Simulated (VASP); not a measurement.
A run of VASP 6.6.1 is set up as follows.

The input POSCAR:

```
NaCl
1.0
   -0.0000000000      2.6793134970      2.6793134970
    2.6793134970     -0.0000000000      2.6793134970
    2.6793134970      2.6793134970      0.0000000000
  Na              Cl
     1     1
Direct
     0.0000000000000000    1.0000000000000000    0.0000000000000000
     0.5000000000000000    0.5000000000000000    0.5000000000000000
```

The input INCAR.step1:

```
ALGO = Normal ; EDIFF = 1E-8
EDIFFG = -0.002 ; ENCUT = 600
GGA = PE ; IBRION = 2
ISIF = 3 ; ISMEAR = 0
LASPH = T ; LCHARG = F
LREAL = F ; LWAVE = F
NELM = 80 ; NSW = 40
PREC = Accurate ; PSTRESS = 66.6
SIGMA = 0.03
```

INCAR.step2

```
ALGO = Normal ; EDIFF = 1E-8
ENCUT = 600 ; GGA = PE
IBRION = 6 ; ISIF = 3
ISMEAR = 0 ; LASPH = T
LCHARG = F ; LREAL = F
LWAVE = F ; NELM = 80
NFREE = 2 ; NSW = 1
POTIM = 0.015 ; PREC = Accurate
PSTRESS = 66.6 ; SIGMA = 0.03
```

KPOINTS

```
k-points
0
Gamma
  8 8 8
```

Potentials or basis: VASP PAW PBE potentials, release 64 (Na_pv, Cl).

The run is started by

```console
$ cat potpaw_PBE.64/Na_pv/POTCAR potpaw_PBE.64/Cl/POTCAR > POTCAR
$ cp INCAR.step1 INCAR
$ mpirun -np 1 vasp_std > vasp.out
$ cp CONTCAR POSCAR
$ cp INCAR.step2 INCAR
$ mpirun -np 1 vasp_std > vasp.out
```

(1) Estimate the elastic constants C11, C12, C44.

(2) What does it give for the Voigt bulk modulus?

(3) What does it give for the highest phonon frequency at Γ, LO-TO splitting left out?

## Answers

(1) 113, 21, 13 GPa.

(2) 52 GPa.

Note on the elastic constants: the cell is under a pressure of 6.7 GPa, the mean of the first three numbers on OUTCAR's first "in kB" line. By convention, VASP's IBRION = 6 tables give the curvature of the energy in logarithmic strain, while the moduli and stability follow from the slopes of stress against strain. In a stressed cell the two differ by the pressure in the nine constants of the upper-left block (C11, C12, …, C33). So 6.7 GPa was added to those nine, and the others, such as C44, are unchanged. That makes C11 113 GPa in place of 106, and the Voigt bulk modulus 52 GPa in place of 45.

(3) 231 cm⁻¹.

Cost: the PBE elastic-constant run behind this (2 atoms in its input) took 10 min on one MPI rank of Intel Xeon Platinum 8259CL (Skylake/Cascade Lake). The host was shared with other jobs, which can slow a run.
